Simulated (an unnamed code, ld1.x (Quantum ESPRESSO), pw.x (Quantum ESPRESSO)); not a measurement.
# From atom to crystal: PAW potential for W

```
Element                 : tungsten
Generator               : ld1.x (Quantum ESPRESSO) 7.5
Type                    : PAW
Functional              : LDA (PW92)
Relativity              : scalar-relativistic
Frozen core             : [Kr] 4d10 4f14
Valence charge          : 14
Reference configuration : 5s2 5p6 5d4 6s2 6p0
Partial waves           : 5s (bound): rcut 1.35, rcutus 1.45 bohr; 6s (bound): rcut 1.35, rcutus 1.45 bohr; 5p (bound): rcut 1.75, rcutus 2.05 bohr; 6p (bound, empty): rcut 1.75, rcutus 2.05 bohr; 5d (bound): rcut 1.70, rcutus 2.15 bohr; 5d channel at 3.8 Ry: rcut 1.70, rcutus 2.15 bohr
Local potential         : all-electron potential smoothed inside 1.30 bohr (lloc = -1)
Core correction         : Bessel-smoothed model core inside 0.90 bohr
Augmentation charge     : BESSEL, radius 1.15 bohr
```

Atomic tests: largest excitation error: -13 meV (all-electron minus pseudo) for 5s2 5p6 5d3 6s0 6p0, out of 7 test configurations; lowest eigenvalue of the overlap operator: -0.20 (p channel); it is negative, so in a basis up to 400 Ry S is not positive definite.

Crystal test: sc W in pw.x 7.5, no spin, 13³ k-points, Fermi–Dirac smearing 0.01 Ry, cutoffs 50/400 Ry. The lattice is a test structure that the element need not adopt, and mesh and smearing are coarse.

pw.x input:

```
&control
  calculation='scf', prefix='x', pseudo_dir='./', outdir='./tmp', tstress=.true., disk_io='low'
/
&system
  ibrav=0, nat=1, ntyp=1, ecutwfc=50, ecutrho=400, nbnd=15,
  occupations='smearing', smearing='fd', degauss=0.01
/
&electrons
  conv_thr=1e-09, mixing_beta=0.4, electron_maxstep=70
/
ATOMIC_SPECIES
W 1.0 W.UPF
CELL_PARAMETERS angstrom
  2.59817426 0.00000000 0.00000000
  0.00000000 2.59817426 0.00000000
  0.00000000 0.00000000 2.59817426
ATOMIC_POSITIONS crystal
W 0.0000 0.0000 0.0000
K_POINTS automatic
13 13 13 0 0 0
```

```bash
pw.x < W.scf.in > W.scf.out
```

Question: How does the run end?

Answer: Failed (cdiaghg: S matrix not positive definite). The atomic test gives a lowest overlap eigenvalue of -0.20 in the p channel. The ghost test of this file was not conclusive. Its overlap operator is not positive definite. The log shows:

```
Message from routine setup:
     using ibrav=0 with symmetry is DISCOURAGED, use correct ibrav instead
     lattice parameter (alat)  =       4.9098  a.u.
     unit-cell volume          =     118.3590 (a.u.)^3
     number of electrons       =        14.00
     number of Kohn-Sham states=           15
     kinetic-energy cutoff     =      50.0000  Ry
     charge density cutoff     =     400.0000  Ry
     scf convergence threshold =      1.0E-09
     Exchange-correlation= SLA  PW   NOGX NOGC
     number of k points=    84  Fermi-Dirac smearing, width (Ry)=  0.0100
     iteration #  1     ecut=    50.00 Ry     beta= 0.40
     Error in routine cdiaghg (59):
     S matrix not positive definite
```
